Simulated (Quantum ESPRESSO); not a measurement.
Crystal: TaSe2.

```
CELL_PARAMETERS angstrom
0.00000 3.18769 3.18769
3.18769 0.00000 3.18769
3.18769 3.18769 0.00000
ATOMIC_POSITIONS crystal
Ta 0.00000 0.00000 0.00000
Se 0.25000 0.25000 0.25000
Se 0.75000 0.75000 0.75000
```

Measurements of this composition are mostly on another form, of space group No. 194.

Base run:

```yaml
Program: Quantum ESPRESSO 7.5
Functional: PBE
Potentials_or_basis: PseudoDojo 0.4.1 SR PBE standard
Cutoff: 1170 eV
Density_cutoff: 4680 eV
k_mesh: 5 × 5 × 5
Occupations: gaussian, width 0.05 eV
Spin: collinear spin, ferromagnetic start
Starting_moments: "[1.0, 0.0, 0.0] μB"
Hubbard_terms: Ta d U = 3 eV
```

Its results: band gap on the k mesh none (metal or under the smearing width); pressure 2.8 GPa; net moment 1.67 μB per cell; site moments Ta +1.24; Se -0.11 μB.

**Question.** The run is repeated on the same cell with these changes: functional from PBE to RPBE. What comes out?

**Answer.** Band gap on the k mesh none (metal or under the smearing width); pressure 5.4 GPa; net moment 1.67 μB per cell; site moments Ta +1.26; Se -0.13 μB.

RPBE binds less tightly than PBE, so the same cell stands under more pressure.

Caveats: the potentials were made for another functional, which shifts forces and pressure (some runs).

Wall times with 3 atoms in the input: RPBE+U single point, 61 s; PBE+U single point, 89 s. They ran on 2 MPI ranks of Arm Neoverse V1. Launch command: `OMP_NUM_THREADS=1 mpirun -n 2 pw.x -nk 2 -in pw.in > pw.out`. Each time covers all that its run computed. The hosts were shared with other jobs, which can slow a run.
